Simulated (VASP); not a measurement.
# NaF in VASP: notebook, part 2 of 2

VASP 6.6.1.

## (3) Relaxation of the atoms, LDA

File INCAR:

```
SYSTEM = NaF
PREC = Accurate
ENCUT = 520
EDIFF = 1E-7
ISMEAR = 0
SIGMA = 0.03
LREAL = .False.
LASPH = .True.
NELM = 120
ALGO = Normal
ISIF = 2
LWAVE = .False.
LCHARG = .False.
LDIPOL = .True.
IDIPOL = 3
DIPOL = 0.5 0.5 0.500
GGA = CA
IBRION = 2
NSW = 90
EDIFFG = -0.01
KPAR = 4
```

File KPOINTS:

```
regular mesh
0
Gamma
  8 8 1
  0 0 0
```

File POSCAR:

```
NaF
1.0
    3.1797460600      0.0000000000      0.0000000000
    0.0000000000      3.1797460600      0.0000000000
    0.0000000000      0.0000000000     25.2421000000
Na F
6 6
Direct
    0.0000000000      0.0000000000      0.2773144900
    0.5000000000      0.5000000000      0.3663886900
    0.0000000000      0.0000000000      0.4554629000
    0.5000000000      0.5000000000      0.5445371000
    0.0000000000      0.0000000000      0.6336113100
    0.5000000000      0.5000000000      0.7226855100
    0.5000000000      0.5000000000      0.2773144900
    0.0000000000      0.0000000000      0.3663886900
    0.5000000000      0.5000000000      0.4554629000
    0.0000000000      0.0000000000      0.5445371000
    0.5000000000      0.5000000000      0.6336113100
    1.0000000000      1.0000000000      0.7226855100
```

Potentials or basis: VASP PAW LDA potentials, release 64 (Na_pv, F).

Started as:

```sh
$ cat potpaw_LDA.64/Na_pv/POTCAR potpaw_LDA.64/F/POTCAR > POTCAR
$ mpirun -np 4 vasp_std > vasp.out
```

OUTCAR:

```text
SYSTEM = NaF
   PREC = Accurate
   ENCUT = 520
   EDIFF = 1E-7
   ISMEAR = 0
   LREAL = .False.
   LASPH = .True.
   NELM = 120
   ISIF = 2
   GGA = CA
   IBRION = 2
   NSW = 90
   EDIFFG = -0.01

 ion  position               nearest neighbor table
   1  0.000  0.000  0.277-   8 2.25   7 2.25   7 2.25   7 2.25   7 2.25
   2  0.500  0.500  0.366-   7 2.25   8 2.25   8 2.25   8 2.25   8 2.25   9 2.25
   3  0.000  0.000  0.455-  10 2.25   9 2.25   9 2.25   9 2.25   9 2.25   8 2.25
   4  0.500  0.500  0.545-   9 2.25  10 2.25  10 2.25  10 2.25  10 2.25  11 2.25
   5  0.000  0.000  0.634-  12 2.25  11 2.25  11 2.25  11 2.25  11 2.25  10 2.25
   6  0.500  0.500  0.723-  11 2.25  12 2.25  12 2.25  12 2.25  12 2.25
   7  0.500  0.500  0.277-   2 2.25   1 2.25   1 2.25   1 2.25   1 2.25
   8  0.000  0.000  0.366-   1 2.25   2 2.25   2 2.25   2 2.25   2 2.25   3 2.25
   9  0.500  0.500  0.455-   4 2.25   3 2.25   3 2.25   3 2.25   3 2.25   2 2.25
  10  0.000  0.000  0.545-   3 2.25   4 2.25   4 2.25   4 2.25   4 2.25   5 2.25
  11  0.500  0.500  0.634-   6 2.25   5 2.25   5 2.25   5 2.25   5 2.25   4 2.25
  12  0.000  0.000  0.723-   5 2.25   6 2.25   6 2.25   6 2.25   6 2.25

  LATTYP: Found a simple tetragonal cell.
 ALAT       =     3.1797460600
 C/A-ratio  =     7.9384012194

  Lattice vectors:

 A1 = (   3.1797460600,   0.0000000000,   0.0000000000)
 A2 = (   0.0000000000,   3.1797460600,   0.0000000000)
 A3 = (   0.0000000000,   0.0000000000,  25.2421000000)

Analysis of symmetry for initial positions (statically):
=====================================================================
 Subroutine PRICEL returns:
 Original cell was already a primitive cell.

 Routine SETGRP: Setting up the symmetry group for a
 simple tetragonal supercell.
[... 185 lines left out ...]

  FORCE on cell =-STRESS in cart. coord.  units (eV):
  Direction    XX          YY          ZZ          XY          YZ          ZX
  --------------------------------------------------------------------------------------
  -------------------------------------------------------------------------------------
  Total       -0.9534765     -0.9534765      0.0546308      0.0000000      0.0000000      0.0000000
  in kB       -5.9856351     -5.9856351      0.3429555      0.0000000      0.0000000      0.0000000
  external PRESSURE =      -3.8761049 kB  Pullay stress =       0.0000000 kB
[... 263 lines left out ...]
--------------------------------------- Ionic step        7  -------------------------------------------

 number of electron      83.9999905 magnetization

 dipolmoment           0.000000      0.000000     -0.000000 electrons x Angstroem

------------------------ aborting loop because EDIFF is reached ----------------------------------------

  FORCE on cell =-STRESS in cart. coord.  units (eV):
  Direction    XX          YY          ZZ          XY          YZ          ZX
  --------------------------------------------------------------------------------------
  -------------------------------------------------------------------------------------
  Total       -0.9583872     -0.9583872      0.0030634      0.0000000     -0.0000000      0.0000000
  in kB       -6.0164627     -6.0164627      0.0192313      0.0000000     -0.0000000      0.0000000
  external PRESSURE =      -4.0045647 kB  Pullay stress =       0.0000000 kB
[... 33 lines left out ...]
--------------------------------------- Ionic step        8  -------------------------------------------

 number of electron      83.9999904 magnetization

 dipolmoment           0.000000      0.000000      0.000000 electrons x Angstroem

 Free energy of the ion-electron system (eV)
  ---------------------------------------------------
  ext. energy  EPLUGINS =         0.00000000
  ---------------------------------------------------
  free energy    TOTEN  =       -55.48879380 eV

  energy without entropy =      -55.48879380  energy(sigma->0) =      -55.48879380

 E-fermi :  -4.2932     XC(G=0):  -5.9927

 val. band max:       -4.4347071130   @ k =   0.0000   0.0000   0.0000
 cond. band min:       1.5659044016   @ k =   0.0000   0.0000   0.0000
 fundamental gap:      6.0006115147
 Fermi energy:        -4.2931829276

 k-point     1 :       0.0000    0.0000    0.0000
  band No.  band energies     occupation
      1     -23.7450      2.00000
      2     -23.7336      2.00000
      3     -23.5987      2.00000
      4     -23.5733      2.00000
      5     -23.3325      2.00000
      6     -23.3276      2.00000
[... 784 lines left out ...]
     49       8.7131      0.00000
     50       8.7131      0.00000

------------------------ aborting loop because EDIFF is reached ----------------------------------------

 vacuum level on the upper side and lower side of the slab       (xc-potential included)        -0.191        -0.191

  FORCE on cell =-STRESS in cart. coord.  units (eV):
  Direction    XX          YY          ZZ          XY          YZ          ZX
  --------------------------------------------------------------------------------------
  -------------------------------------------------------------------------------------
  Total       -0.9682028     -0.9682028     -0.0450168      0.0000000      0.0000000      0.0000000
  in kB       -6.0780823     -6.0780823     -0.2826018      0.0000000      0.0000000      0.0000000
  external PRESSURE =      -4.1462555 kB  Pullay stress =       0.0000000 kB
[... 27 lines left out ...]
  FREE ENERGIE OF THE ION-ELECTRON SYSTEM (eV)
  ---------------------------------------------------
  free  energy   TOTEN  =       -55.4887938029 eV

  energy  without entropy=      -55.4887938029  energy(sigma->0) =      -55.48879380

 reached required accuracy - stopping structural energy minimisation

 vacuum level on the upper side and lower side of the slab         2.560         2.560
```

It took 5.1 min on 4 MPI ranks of Intel Xeon Platinum 8259CL at 2.50GHz (Skylake/Cascade Lake), shared host; peak memory 0.34 GiB.

What came out:

| Quantity | Value |
| --- | --- |
| Free energy | -55.4888 eV |
| Energy gained by relaxing | 0.1 meV/atom |
| Ionic steps | 8 |
| Largest force after relaxing | 0.009 eV/Å |
| Band gap on the k mesh | 6.00 eV, direct |

Forces on the atoms (eV/Å):
```
Na   0.000  0.000 -0.007
Na   0.000  0.000  0.000
Na   0.000  0.000 -0.008
Na   0.000  0.000  0.008
Na   0.000  0.000  0.000
Na   0.000  0.000  0.007
F    0.000  0.000 -0.004
F    0.000  0.000 -0.009
F    0.000  0.000  0.005
F    0.000  0.000 -0.005
F    0.000  0.000  0.009
F    0.000  0.000  0.004
```

Step by step:
```csv
step,energy change (eV),largest force (eV/Å),pressure (GPa)
1,0.0000,0.0677,-0.39
2,-0.0006,0.0446,-0.39
3,-0.0009,0.0234,-0.39
4,-0.0010,0.0134,-0.39
5,-0.0010,0.0181,-0.40
6,-0.0011,0.0104,-0.40
7,-0.0011,0.0101,-0.40
8,-0.0012,0.0087,-0.41
```

Final structure:
```
CELL_PARAMETERS angstrom
3.17975 0.00000 0.00000
0.00000 3.17975 0.00000
0.00000 0.00000 25.24210
ATOMIC_POSITIONS crystal
Na 0.00000 0.00000 0.27741
Na 0.50000 0.50000 0.36613
Na 0.00000 0.00000 0.45547
Na 0.50000 0.50000 0.54453
Na 0.00000 0.00000 0.63387
Na 0.50000 0.50000 0.72259
F 0.50000 0.50000 0.27675
F 0.00000 0.00000 0.36629
F 0.50000 0.50000 0.45536
F 0.00000 0.00000 0.54464
F 0.50000 0.50000 0.63371
F 0.00000 0.00000 0.72325
```

LDA gaps usually lie below the measured ones, often by a third to a half.
